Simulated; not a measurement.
**YCl3 (BiF3 type): other levels of theory at one geometry**

One table from this session's results is given with a row withheld; the runs are named, their logs left out.

Computed with an electronic-structure code (DFT at several levels, plane waves, PAW, unless a step's input says otherwise).

**The structure to begin with**

The structure is cubic, space group Fm-3m (No. 225). The conventional cell has a = 6.929 Å, b = 6.929 Å, c = 6.929 Å, α = 90.00°, β = 90.00°, γ = 90.00°. Around Y (site symmetry m-3m) lie 8 Cl at 3.00 Å. Cl (site symmetry m-3m) has 8 Cl at 3.00 Å as nearest neighbours. Cl (site symmetry -43m) is surrounded by 4 Y at 3.00 Å and 4 Cl at 3.00 Å.

Structure file:

```cif
data_structure
_symmetry_space_group_name_H-M 'P 1'
_symmetry_Int_Tables_number 1
_cell_length_a 4.8992
_cell_length_b 4.8992
_cell_length_c 4.8992
_cell_angle_alpha 60.000
_cell_angle_beta 60.000
_cell_angle_gamma 60.000
_cell_volume 83.15
loop_
_atom_site_label
_atom_site_type_symbol
_atom_site_fract_x
_atom_site_fract_y
_atom_site_fract_z
_atom_site_occupancy
Y1 Y 0.00000 0.00000 0.00000 1
Cl1 Cl 0.50000 0.50000 0.50000 1
Cl2 Cl 0.25000 0.25000 0.25000 1
Cl3 Cl 0.75000 0.75000 0.75000 1
```

An earlier run at PBE left this cell at 20.787 Å³/atom and -0.11 GPa (10×10×10 mesh), gap on the mesh 2.17 eV.

Levels to run: PBE+SOC; r²SCAN; PBEsol; LDA; HSE06. Hardware: 2 threads of an Arm CPU, shared host.

Set-up of the first run:

File input.yaml:

```yaml
crystal:
  lattice:
    - [0.0, 3.464261693, 3.464261693]
    - [3.464261693, 0.0, 3.464261693]
    - [3.464261693, 3.464261693, 0.0]
  atoms:
    - { symbol: "Y", position: [0.0, 0.0, 0.0] }
    - { symbol: Cl, position: [0.5, 0.5, 0.5] }
    - { symbol: Cl, position: [0.25, 0.25, 0.25] }
    - { symbol: Cl, position: [0.75, 0.75, 0.75] }
basis:
  ecutwfc: 420
  ecutrho_ratio: 4
kpoints:
  mp_grid: { grid: [10, 10, 10] }
hamiltonian:
  xc: pbe
scf:
  occupations: { method: gaussian, width: 0.05 }
output:
  forces: true
  stress: true
  eigenvalues: true
  populations: true
  dos: { projected: true, de: 0.02 }
magnetization:
  noncollinear: true
  spin_orbit: true
```

Among the steps run: PBE+SOC; r²SCAN; PBEsol; LDA; HSE06.

One table of the session follows, with a row left open; its other results are not shown here.

```
  level  gap on the mesh (eV)  pressure (GPa)
    PBE                  2.17            -0.1
    LDA                  2.04            -6.1
 PBEsol                  2.10            -3.7
PBE+SOC                  2.15            -0.1
 r²SCAN                  2.56            -0.7
  HSE06                     ?               ?
```

Q: Estimate the row for HSE06 from the others.

The run gave: gap on the mesh (eV): 3.30; pressure (GPa): -1.3. In the column «gap on the mesh (eV)» it is the highest.

The pressure runs from -6.1 GPa (LDA) to -0.1 GPa (PBE+SOC); a negative pressure means that level wants a smaller cell, a positive one a larger cell. The gap is widest with HSE06 (3.30 eV) and narrowest with LDA (2.04 eV). Total energies of different levels have different zeros and can't be compared.

Caveats from the session: Warnings in the runs' records: stress exchange threshold loose, stress scf threshold loose.

Wall times with 4 atoms in the input: LDA single point, 3 s; PBEsol single point, 3.1 s; r2SCAN single point, 7.6 s; HSE06 single point, 16 s; PBE single point, 18 s; PBE single point with spin-orbit coupling, 21 s. They ran on 2 threads of Arm Neoverse V1. Launch command: `dft run input.yaml --threads 2 --pin off --max-ram 2662MiB --backend cpu --events-out ev --progress --plain --runs-dir out`. Each time covers all that its run computed. The machines were shared, and the program was a development build.
